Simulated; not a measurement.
## Structure relaxation of NbRe

Method: DFT PBE, scalar-relativistic, plane waves, PAW. Cutoff 420 eV, Γ-centred k mesh, Gaussian smearing, no spin polarisation in the final step.

NbRe was placed on the CuPt (L1_1) structure type (R-3m, No. 166), with Nb in place of Cu, Re in place of Pt, at a guessed volume.

```
Nb Re
1.0
     1.42888    0.82497    4.55125
    -1.42888    0.82497    4.55125
     0.00000   -1.64993    4.55125
Nb Re
1 1
Direct
  0.00000 0.00000 0.00000
  0.50000 0.50000 0.50000
```

Cell and atoms relax at zero pressure; the relaxation can't lower the symmetry of the start. After a coarse first stage the cell is made exact in the group found at 0.06 Å.

Energies over the elements count from the elements' standard structures at the same level, with no empirical corrections.

Task: What does it relax into?

Result: It keeps R-3m (No. 166). The result has the CuPt (L1_1) structure. Conventional cell: a = 3.035 Å, c = 12.665 Å. Around Nb lie 6 Re at 2.74 Å and 6 Nb at 3.04 Å; Re has 6 Nb at 2.74 Å and 6 Re at 3.04 Å.

```
Nb Re
1.0
     1.51763    0.87620    4.22174
    -1.51763    0.87620    4.22174
     0.00000   -1.75240    4.22174
Nb Re
1 1
Cartesian
  0.0000 0.0000 0.0000
  0.0000 0.0000 6.3326
```

Task: What are its volume, energy, density and gap?

Result: The volume per atom is 16.84 Å³. The density is 13.76 g/cm³, the energy over the elements is 0.16 eV/atom and the gap on the 24×24×24 mesh is 0 eV (a metal).

The final run used a 24×24×24 mesh on its 2-atom cell and 0.10 eV smearing. The k mesh leaves about 4 meV/atom of noise in metals. Spin–orbit coupling is left out. Symmetry constrained the relaxation, so the result can be a saddle point. The steps took of the order of 4 core-minutes in all.

Hardware used for the timed run behind this: one thread of Arm Neoverse V1. The host was shared with other jobs. The program was a development build.
